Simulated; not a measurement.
B3Sb2P as one 6-atom ordering (Imm2) on the zincblende lattice, relaxed with r2SCAN. Space group Imm2 (No. 44), orthorhombic; a = 3.534 Å, b = 10.615 Å, c = 5.022 Å in the conventional setting, 15.70 Å³ an atom. P is surrounded by 4 B at 1.95–2.07 Å; B is surrounded by 2 P at 2.07 Å and 2 Sb at 2.28 Å; Sb is surrounded by 4 B at 2.24–2.28 Å; B is surrounded by 1 P at 1.95 Å and 3 Sb at 2.24–2.27 Å.

4 runs of the program on this cell differ in the functional (and in the settings that go with it). Levels are in eV from each run's valence top; v1 is the last filled band, c1 the first empty one.

Run A, mean stress -1.5 GPa (compression positive):
```tsv
point	v2	v1	c1	c2
Γ	-0.42	0.00	1.83	3.16
X	-1.43	-0.43	1.05	1.71
F₀	-3.67	-2.39	1.48	1.63
Λ₀	-1.42	-1.15	1.25	2.80
```

Run B, mean stress +1.3 GPa (compression positive):
```tsv
point	v2	v1	c1	c2
Γ	-0.39	0.00	1.18	2.52
X	-1.28	-0.40	0.49	1.10
F₀	-3.35	-2.19	0.92	1.08
Λ₀	-1.30	-1.05	0.67	2.10
```

Run C, mean stress 0.0 GPa (compression positive):
```tsv
point	v2	v1	c1	c2
Γ	-0.41	0.00	1.32	2.72
X	-1.37	-0.44	0.61	1.29
F₀	-3.56	-2.33	1.06	1.21
Λ₀	-1.40	-1.13	0.80	2.31
```

Run D, mean stress -1.6 GPa (compression positive):
```tsv
point	v2	v1	c1	c2
Γ	-0.42	0.00	2.50	3.82
X	-1.45	-0.45	1.71	2.37
F₀	-3.71	-2.42	2.13	2.29
Λ₀	-1.43	-1.18	1.90	3.46
```

Task: Match the runs to PBE, r2SCAN, HSE06, PBE0.

Result: A is HSE06, B is PBE, C is r2SCAN, D is PBE0. In order of the gap: PBE 0.48, r2SCAN 0.59, HSE06 1.03, PBE0 1.69 eV. The stress vanishes for r2SCAN, which relaxed the cell.

The calculation is spin-unpolarised, and the structure need not be a phase that has been made.

No spin-orbit coupling is included; it can move band edges with weight on the heavy atoms by tenths of an eV.

The program warns that its thresholds are loose for a hybrid's stress.

Wall-clock times with 6 atoms in the input: PBE band structure, 19 s; r2SCAN single point, 27 s; r2SCAN relaxation, 92 s; PBE relaxation, 1.8 min; PBE0 single point, 11 min; HSE06 single point, 11 min. They ran on 4 threads of Intel Xeon at 2.5 GHz (Skylake/Cascade Lake). Launch command: `dft run input.yaml --threads 4 --pin off --max-ram 6451MiB --backend cpu --events-out ev --progress --plain --runs-dir out`. The times give a sense of scale, and aren't a controlled comparison. The hosts were shared, so the times are rough. The program was a development build.
